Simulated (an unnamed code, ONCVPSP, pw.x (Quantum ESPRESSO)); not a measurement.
# Equation-of-state test of one ONCV potential (Cu)

| Item | Value |
| --- | --- |
| Element | Cu |
| Generator | ONCVPSP 4.0.1.1 (patched build) |
| Type | optimised norm-conserving Vanderbilt (ONCV) |
| Functional | LDA (Perdew-Wang 92) |
| Relativity | scalar-relativistic |
| Frozen core | [Ne] |
| Valence charge | 19 |
| Reference configuration | 3s2 3p6 3d10 4s1 |
| Partial waves | 3s+4s: rc 1.25 bohr, ncon 3, nbas 6, qcut 11.2 1/bohr, 2 projectors; 3p: rc 1.10 bohr, ncon 4, nbas 9, qcut 11.2 1/bohr, 2 projectors, debl 2.5 Ha; 3d: rc 1.40 bohr, ncon 3, nbas 8, qcut 11.8 1/bohr, 1 projector |
| Local potential | polynomial inside 0.95 bohr (lpopt 5, dvloc0 3 Ha) |
| Core correction | Teter function, fcfact 3.25, rcfact 1.5 |

In the p channel the program set the typed energies aside and used -2.647, 0.250 Ha.

Crystal test: fcc Cu in pw.x 7.5, no spin, 16³ k-points, Fermi–Dirac smearing 0.01 Ry, cutoffs 140/560 Ry. The reference is all-electron LAPW (unnamed code) with the same functional, mesh and smearing; V0 and B0 come from Birch–Murnaghan fits to the pressures at five volumes. Errors are pseudo minus all-electron; Δ is the rms difference of the E(V) curves that follow from these fits, minima aligned, over ±6 % about the mean V0. Mesh and smearing are coarse, so the numbers serve the comparison and aren't converged zero-temperature values; the lattice is a test structure that the element need not adopt.

All-electron: a0 = 3.519 Å (V0 = 10.89 Å³/atom), B0 = 188.6 GPa.

Question: How far does the potential miss the all-electron equation of state?

Answer: mean pressure error (GPa): +5.70; a0 (Å): 3.561; a0 error (%): +1.20; B0 error (%): -5.6; Δ (meV/atom): 14.6. This is a poor potential for the solid. Atomic configuration tests: 2 of 4 tests not solved or not reliable.

| V (Å³/atom) | P all-electron (GPa) | P pseudo (GPa) |
| --- | --- | --- |
| 10.381 | 10.23 | 14.62 |
| 10.654 | 4.41 | 10.11 |
| 10.927 | -0.60 | 5.80 |
| 11.200 | -4.91 | 1.42 |
| 11.473 | -8.61 | -2.92 |

Question: At the middle volume, how do free energy and pressure move when the wave cutoff is lowered (ecutrho kept at four times it)?

Answer:

```
cutoff (Ry)  shift of F (meV/atom)  shift of P (GPa)
         63               +41814.6          -2297.10
         84                +4802.3           -467.98
        112                  +85.1            -16.45
```

The run at the middle volume (145 k-points, 9 iterations) took about 2.1 min on one core of a shared host (Neoverse-N1, 64 threads, 124 GiB, load 53).
